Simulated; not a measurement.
**Band structure of LaN**

```
La N
1.0
     0.00000    2.80644    2.80644
     2.80644    0.00000    2.80644
     2.80644    2.80644    0.00000
La N
1 1
Direct
  0.00000 0.00000 0.00000
  0.25000 0.25000 0.25000
```

Atom numbers follow the list: La1, N2.

The structure comes from a relaxation in the same program, started in the zincblende type, and has space group F-43m. Whether it is a known phase or the ground state wasn't checked.

No spin–orbit coupling, which matters for the heavy atoms here.

These are results of DFT, PBE, all-electron LAPW, scalar-relativistic, not measurements.

Numerical set-up: a Γ-centred 11×11×11 k mesh, Fermi–Dirac smearing of 0.05 eV, basis error target 1 meV/atom, no spin polarisation.

Points in fractions of the reciprocal vectors of this cell: Γ (0, 0, 0), X (-0.5, -0.5, 0), U (-0.375, -0.375, 0.25), K (-0.375, 0, 0.375), L (0, 0, 0.5), W (-0.5, -0.25, 0.25). The path joins them by straight lines in the order Γ–X–U–K–Γ–L–W–X; legs that retrace an earlier one aren't tabulated. Energies are in eV from the top of the valence band.

Q: Metal or insulator at this level of theory?

A: An insulator or semiconductor: gap 1.17 eV, indirect from X (-0.5, -0.5, 0) to Γ.

Q: Tabulate bands 14 to 20, counted from the lowest band of the run, along the path.

A: 
```csv
k (1/Å),point,band 14,band 15,band 16,band 17,band 18,band 19,band 20
0.00,Γ,-14.24,-11.58,-1.93,-1.93,-1.93,1.17,3.77
0.28,,-14.31,-11.19,-2.15,-1.70,-1.70,1.81,3.38
0.56,,-14.47,-10.57,-2.38,-1.08,-1.08,2.37,2.99
0.84,,-14.62,-10.18,-2.46,-0.36,-0.36,2.08,3.37
1.12,X,-14.68,-10.07,-2.50,0.00,0.00,2.25,3.30
1.22,,-14.67,-10.05,-2.46,-0.03,-0.03,2.26,3.30
1.32,,-14.65,-10.02,-2.32,-0.12,-0.10,2.25,3.32
1.42,,-14.63,-9.98,-2.12,-0.26,-0.19,2.19,3.38
1.52,U,-14.59,-9.97,-1.89,-0.44,-0.29,2.11,3.45
1.69,,-14.60,-9.95,-1.67,-0.77,-0.28,2.20,3.43
1.86,,-14.63,-9.94,-1.33,-1.19,-0.27,2.31,3.37
2.03,,-14.60,-9.95,-1.67,-0.77,-0.28,2.20,3.43
2.20,K,-14.59,-9.97,-1.89,-0.44,-0.29,2.11,3.45
2.50,,-14.46,-10.12,-1.40,-1.02,-0.84,2.48,3.56
2.79,,-14.33,-10.55,-1.72,-1.51,-1.26,2.68,3.42
3.09,,-14.26,-11.17,-2.00,-1.82,-1.69,1.85,3.62
3.39,Γ,-14.24,-11.58,-1.93,-1.93,-1.93,1.17,3.77
3.63,,-14.27,-11.29,-1.96,-1.83,-1.83,1.65,3.72
3.87,,-14.33,-10.82,-1.71,-1.60,-1.60,2.39,3.64
4.12,,-14.39,-10.54,-1.42,-1.42,-1.05,2.59,3.66
4.36,L,-14.41,-10.45,-1.35,-1.35,-0.61,2.56,3.64
4.56,,-14.44,-10.34,-1.40,-1.24,-0.61,2.57,3.57
4.75,,-14.51,-10.11,-1.42,-1.12,-0.50,2.44,3.44
4.95,,-14.63,-9.94,-1.33,-1.19,-0.27,2.31,3.37
5.15,W,-14.70,-9.88,-1.31,-1.17,-0.23,2.36,3.32
5.29,,-14.70,-9.91,-1.73,-0.75,-0.19,2.35,3.31
5.43,,-14.69,-9.98,-2.14,-0.35,-0.11,2.31,3.31
5.57,,-14.68,-10.04,-2.41,-0.09,-0.03,2.27,3.30
5.71,X,-14.68,-10.07,-2.50,0.00,0.00,2.25,3.30
```

Kohn–Sham gaps of semilocal functionals usually fall short of measured ones.

Cost: the run behind this (2 atoms in its input) took 28 s (wall time) on one thread (processor not recorded). The program was a development build.
